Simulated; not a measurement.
YSb in the zincblende structure, relaxed with r2SCAN, was run under altered settings. All numbers are computed, without spin polarisation but where a row says otherwise.

```
Y Sb
1.0
     0.00000    3.46826    3.46826
     3.46826    0.00000    3.46826
     3.46826    3.46826    0.00000
Y Sb
1 1
Direct
  0.00000 0.00000 0.00000
  0.25000 0.25000 0.25000
```

The base run's other keys:
```yaml
kpoints:
  mp_grid: { grid: [4, 4, 4] }
hamiltonian:
  xc: hse06
scf:
  occupations: { method: fixed }
  n_extra_bands: 4
```

It takes 14 iterations with 1639 plane waves at 420 eV and 8 k points, and leaves a mean stress of -0.01 GPa. The gap over this mesh is 2.101 eV. It ran on 4 threads of Arm Neoverse V1, with other jobs on the host.

Outcomes, with energy and stress as changes against the base:
```
                                     setting    outcome  ΔF (meV/atom)  Δ mean stress (GPa)  gap on the mesh (eV)  iterations  wall time
       PBE hybrid, exx coeff 0.5, unscreened  converged              –                 -0.2                 4.158          17       13 s
PBE hybrid, exx coeff 0.75, omega 0.2078 1/Å  converged              –                 -0.2                 3.546          18       14 s
    PBE hybrid, exx coeff 0.1, omega 0.5 1/Å  converged              –                 +0.2                 1.558          12       10 s
    PBE hybrid, exx coeff 1.0, omega 0.5 1/Å  converged              –                 +0.1                 2.554          19       14 s
               scf.occupations: gaussian 0.2  converged            0.0                  0.0                 2.101          14       10 s
```
A dash marks a value that wasn't obtained or can't be compared. Stress is positive in compression. The base took 11 s.

- PBE hybrid, exx coeff 0.5, unscreened. That is 50 % exact exchange, at all ranges, against HSE06's 25 % screened at 0.208 1/Å. The mean stress moves by -0.2 GPa and the gap on the mesh by +2.058 eV (to 4.158). Totals of different functionals aren't comparable.
- PBE hybrid, exx coeff 0.75, omega 0.2078 1/Å. That is 75 % exact exchange, screened with ω = 0.2078 1/Å, against HSE06's 25 % screened at 0.208 1/Å. The mean stress moves by -0.2 GPa and the gap on the mesh by +1.446 eV (to 3.546). Totals of different functionals aren't comparable.
- PBE hybrid, exx coeff 0.1, omega 0.5 1/Å. That is 10 % exact exchange, screened with ω = 0.5 1/Å, against HSE06's 25 % screened at 0.208 1/Å. The mean stress moves by +0.2 GPa and the gap on the mesh by -0.542 eV (to 1.558). Totals of different functionals aren't comparable.
- PBE hybrid, exx coeff 1.0, omega 0.5 1/Å. That is 100 % exact exchange, screened with ω = 0.5 1/Å, against HSE06's 25 % screened at 0.208 1/Å. The mean stress moves by +0.1 GPa and the gap on the mesh by +0.454 eV (to 2.554). Totals of different functionals aren't comparable.

Within 1 meV an atom, 0.1 GPa and 0.005 eV of the base stay: scf.occupations: gaussian 0.2.

No spin-orbit coupling is included; it can move band edges with weight on the heavy atoms by tenths of an eV.

The stress of a hybrid is loosely converged in these runs.

The meshes of the hybrids are coarse, so their gaps aren't converged to the digits shown.
